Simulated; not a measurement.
Computed with an electronic-structure code, DFT PBE, scalar-relativistic, plane waves, PAW. Settings: cutoff 420 eV, Γ-centred meshes spaced at most about 0.3 Å⁻¹ (2π included), Gaussian smearing. No spin polarisation.

These are static total energies at zero pressure.

Compare these two cells of Sn4Se3S, each relaxed at this level.

A.

```xyz
8
Lattice="4.3231 -4.2481 0.0000 4.3231 4.2481 0.0000 -0.0984 0.0000 6.0868" Properties=species:S:1:pos:R:3 pbc="T T T"
Sn    4.3438    0.0000    2.9710
Sn    2.2867    2.2243    0.0690
Sn    0.0125    0.0000    2.8912
Sn    2.2867   -2.2243    0.0690
Se    6.3743    2.1297    2.9679
Se    4.2792    0.0000    0.0506
Se    6.3743   -2.1297    2.9679
S     8.4443    0.0000    0.1908
```

B.

```xyz
8
Lattice="-3.0069 3.0069 6.0081 3.0069 -3.0069 6.0081 3.0069 3.0069 -6.0081" Properties=species:S:1:pos:R:3 pbc="T T T"
Sn    0.0000    3.0069    0.0000
Sn    0.0000    0.0000    3.0849
Sn    3.0069    0.0000    0.0000
Sn    0.0000    0.0000    8.9314
Se    0.0000    3.0069    3.0041
Se    3.0069    0.0000    3.0041
Se    0.0000    0.0000    0.0000
S     0.0000    0.0000    6.0081
```

**Question.** Which arrangement of the elements on these sites is preferred, and by what margin?

**Answer.** A is lower, by 6 meV/atom. The two share one framework of sites and differ in which element sits where. A has Se and S ordered on rock salt sites, space group Cm (No. 8), 27.9 Å³/atom and a gap of 0.43 eV on its mesh; B has Se and S ordered on rock salt sites, space group I4/mmm (No. 139), 27.2 Å³/atom and a gap of 0.14 eV. Counting S or Se atoms around Sn (for each partner element, those within 1.25 times its shortest distance or 1.15 times the sum of covalent radii, where it is the nearest in units of that sum or under 1.3; a slash parts the counts of unlike sites), A has Sn 5/6 and B has Sn 6. In A, around Sn on a site of symmetry m lie 3 Se at 2.92–2.94 Å and 3 Se at 3.12–3.17 Å; around Se on a site of symmetry 1 lie 3 Sn at 2.91–2.94 Å and 3 Sn at 3.12–3.19 Å; S is surrounded by 3 Sn at 2.71–2.73 Å and 3 Sn at 3.34–3.40 Å; 3 more sites not described. In B, Sn on a site of symmetry mmm has 4 Se at 3.00–3.01 Å and 2 S at 3.01 Å; Se on a site of symmetry -4m2 is surrounded by 6 Sn at 3.00–3.01 Å; around S lie 6 Sn at 2.92–3.01 Å; 2 more sites not described. Origin: A, invented, then shaken at random and relaxed again; B, invented. Shaken at random and relaxed again, B falls into a cell with Se and S ordered on rock salt sites, space group Cm (No. 8), 6 meV/atom lower, so it is a saddle point or a shallow minimum. The lowest form computed isn't among them: it has space group Pm (No. 6), 27.7 Å³/atom and lies 13 meV/atom below the best shown. Checks on A: no imaginary mode at Γ (other wave vectors untested).

Kohn–Sham gaps at this level usually fall short of measured ones. Cells without such a test can be saddle points.
